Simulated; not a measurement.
Computed with an electronic-structure code, DFT PBE, scalar-relativistic, plane waves, PAW. All cells share a 420 eV cutoff and Γ-centred k meshes spaced at most about 0.3 Å⁻¹ (about 0.25 or finer for metals, 2π included). Collinear spin in cells that started with moments and kept them past the coarse steps, no spin elsewhere.

Each of these unrelaxed guesses is relaxed in cell and atoms within its symmetry. A guess keeps its type if space group and coordination stay and the shape of the cell changes little (axis ratios within about 15 %, angles within 6°); the volume may change.

1. TlRh2

Space group I4/mmm (No. 139). a = 4.497 Å, b = 4.497 Å, c = 5.830 Å, α = 90.00°, β = 90.00°, γ = 90.00°
```csv
atom,site,symmetry,x,y,z
Tl,2a,4/mmm,0.0000,0.0000,0.0000
Rh,4d,-4m2,0.0000,0.5000,0.2500
```

2. RbNi2 (collinear spin from parallel moments)

Space group P6_3/mmc (No. 194). a = 3.380 Å, b = 3.380 Å, c = 16.946 Å, α = 90.00°, β = 90.00°, γ = 120.00°
```
atom  site  symmetry       x       y       z
  Rb    2d      -6m2  0.3333  0.6667  0.7500
  Ni    4f       3m. 0.6667  0.3333  0.5828
```

Task: Which guesses survive the relaxation?

Result: Guess 1 keeps its type.

```json
{"guess": "1", "kept": "yes", "start group": "I4/mmm", "end group": "I4/mmm", "V start (Å³/atom)": "19.6", "V end": "20.0", "b/a and c/a, end over start": "1.00, 1.00", "nearest neighbours start": "Rh 6, Tl 8", "nearest neighbours end": "Rh 6, Tl 8"}
{"guess": "2", "kept": "no", "start group": "P6_3/mmc", "end group": "P6_3/mmc", "V start (Å³/atom)": "27.9", "V end": "25.7", "b/a and c/a, end over start": "1.00, 0.62", "nearest neighbours start": "Ni 12, Rb 12", "nearest neighbours end": "Ni 3, Rb 2"}
```

Neighbours count within 15 % of an atom's shortest distance; end groups are read at 0.02 Å (0.05 Å in metals).

These runs have no spin–orbit coupling, which can matter for Tl. The magnetic state reached may not be the lowest. Cells relaxed within their symmetry can be saddle points.

Cost: of two of the runs behind this (PBE cell relaxation; inputs of 3 to 6 atoms), the shorter took 45 s of wall time and the longer 12 min, on one thread of Arm Neoverse N1 or Intel Xeon 6975P-C (Granite Rapids). Launch command: `dft run input.yaml --threads 1 --pin off --max-ram 2560MiB --backend cpu --events-out ev --progress --plain --runs-dir out`. The hosts were shared with other jobs. The program was a development build.
